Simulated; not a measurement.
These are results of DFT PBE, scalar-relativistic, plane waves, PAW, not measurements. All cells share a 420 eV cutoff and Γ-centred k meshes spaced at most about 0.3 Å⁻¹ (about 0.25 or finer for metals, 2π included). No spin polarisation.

All energies are static (0 K, no zero-point motion).

Two relaxed structures of SrInH3:

1.

```xyz
5
Lattice="4.2114 0.0000 0.0000 0.0000 4.2114 0.0000 0.0000 0.0000 4.7401" Properties=species:S:1:pos:R:3 pbc="T T T"
Sr    2.1057    2.1057    3.0439
In    0.0000    0.0000    0.0435
H     0.0000    0.0000    1.9350
H     2.1057    0.0000    4.4662
H     0.0000    2.1057    4.4662
```

2.

```xyz
5
Lattice="2.6559 -3.5566 0.0000 2.6559 3.5566 0.0000 0.0000 0.0000 4.1977" Properties=species:S:1:pos:R:3 pbc="T T T"
Sr    0.0000    0.0000    2.0989
In    2.6559    0.0000    0.0000
H     1.3279   -1.7783    0.0000
H     1.3279    1.7783    0.0000
H     2.6559    0.0000    2.0989
```

**Question.** Which is lower in energy, and by how much?

**Answer.** Cell 1 is lower, by 29 meV/atom. Cell 1 has space group P4mm (No. 99), 16.8 Å³/atom and no gap on its mesh; cell 2 has space group Cmmm (No. 65), 15.9 Å³/atom and no gap. Counting H atoms around In and Sr (those within 1.25 times the shortest such distance or 1.15 times the sum of covalent radii; a plus sign parts nearer from farther groups), cell 1 has Sr 4, In 1+4 and cell 2 has Sr 2+8, In 6. The lower one is the more open, so pressure narrows the difference. In cell 1, Sr has 4 H at 2.54 Å, 4 H at 3.18 Å and 4 In at 3.45 Å; In is surrounded by 1 H at 1.89 Å, 4 H at 2.13 Å, 1 H at 2.85 Å and 4 Sr at 3.45 Å; around H on a site of symmetry 4mm lies 1 In at 1.89 Å; 1 more site not described. In cell 2, around Sr lie 2 H at 2.66 Å, 8 H at 3.05 Å and 4 In at 3.39 Å; In is surrounded by 6 H at 2.10–2.22 Å and 4 Sr at 3.39 Å; H on a site of symmetry 2/m is surrounded by 2 In at 2.22 Å; 1 more site not described. Both come from invented guesses.

The k mesh leaves some 4 meV/atom of noise in the energy of each metallic cell. With hydrogen, zero-point motion can shift such differences by 10 meV/atom or more. Cells relaxed within their symmetry can be saddle points.
